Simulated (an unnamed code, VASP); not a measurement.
## GaP in VASP and in the unnamed code

POSCAR

```
GaP
1.0
    0.0340674912      2.7253992947      2.7253992947
    2.7253992947      0.0340674912      2.7253992947
    2.7594667859      2.7594667859      0.0000000000
Ga P
1 1
Direct
    0.0016585560      0.0016585560     -0.0016585560
    0.2483414440      0.2483414440      0.2516585560
```

INCAR.step1

```
SYSTEM = GaP
PREC = Accurate ; ENCUT = 520
ISMEAR = 0 ; SIGMA = 0.01
LREAL = .False. ; LASPH = .True.
NELM = 80 ; NBANDS = 16
GGA = PE ; ALGO = Normal
EDIFF = 1E-4 ; LWAVE = .True.
LCHARG = .False.
```

The input INCAR.step2:

```
SYSTEM = GaP
PREC = Accurate ; ENCUT = 520
EDIFF = 1E-7 ; ISMEAR = 0
SIGMA = 0.01 ; LREAL = .False.
LASPH = .True. ; NELM = 80
ALGO = Normal ; ISIF = 2
LWAVE = .False. ; LCHARG = .True.
METAGGA = R2SCAN ; LMIXTAU = .True.
LELF = .True. ; LVHAR = .True.
NBANDS = 16 ; ISTART = 1
```

KPOINTS

```
Automatic mesh
0
Gamma
  8 8 8
  0 0 0
```

Input for the unnamed code:

```yaml
crystal:
  lattice:
    - [0.0340674912, 2.7253992947, 2.7253992947]
    - [2.7253992947, 0.0340674912, 2.7253992947]
    - [2.7594667859, 2.7594667859, 0.0]
  atoms:
    - { symbol: Ga, position: [0.001658556, 0.001658556, -0.001658556] }
    - { symbol: P, position: [0.248341444, 0.248341444, 0.251658556] }
kpoints:
  mp_grid: { grid: [8, 8, 8] }
  band_path:
    path:
      - [0.0, 0.0, 0.0]
      - [-0.5, -0.5, 0.0]
      - [-0.375, -0.375, 0.25]
      - [-0.375, 0.0, 0.375]
      - [0.0, 0.0, 0.5]
      - [-0.5, -0.25, 0.25]
      - [0.458333, 0.458333, 0.0]
    npoints: 1
hamiltonian:
  xc: r2scan
scf:
  occupations: { method: fixed }
  n_extra_bands: 4
output:
  forces: true
  stress: true
  eigenvalues: true
  write_density: true
  write_potential: true
  elf: true
  volumetric_format: npy
```

Change from the starting cell: shear_xy strain +2.5%.

Alike in both runs: task single point; functional r2SCAN; k mesh 8 × 8 × 8; no spin polarisation.

|  | VASP | unnamed code |
| --- | --- | --- |
| version | VASP 6.6.1 | unnamed code |
| potentials or method | VASP PAW PBE potentials, release 64 (Ga_d, P) | plane waves, PAW |
| plane-wave cutoff (eV) | 520 | 500 |
| occupations | gaussian, width 0.01 eV | fixed |
| valence electrons in the cell | 18 | 18 |

```csv
,VASP,unnamed code,unnamed code less VASP
gap on the k mesh at the Fermi level (eV),1.67,1.67,-0.005
pressure (GPa),0.0,0.1,+0.05
largest component of the traceless stress (GPa),1.85,1.83,-0.016
```

Caveats: the PAW data sets were made with another functional, which shifts forces and pressure a little (VASP). A k mesh can miss the band edges.

Run times:

|  | VASP | unnamed code |
| --- | --- | --- |
| wall time | not given | 5.7 s |
| run on | 1 core | 4 threads |
| processor | Intel Xeon 6975P-C (Granite Rapids) | Intel Xeon at 2.7 GHz |
| launch command | `mpirun -np 1 vasp_std > vasp.out` | `dft run input.yaml --threads 4 --pin off --max-ram 4608MiB --backend cpu --events-out ev --progress --plain --runs-dir out` |

Each run was timed once on a host shared with other jobs, which can slow it. A time includes anything else that the run computed. The unnamed code was a development build.
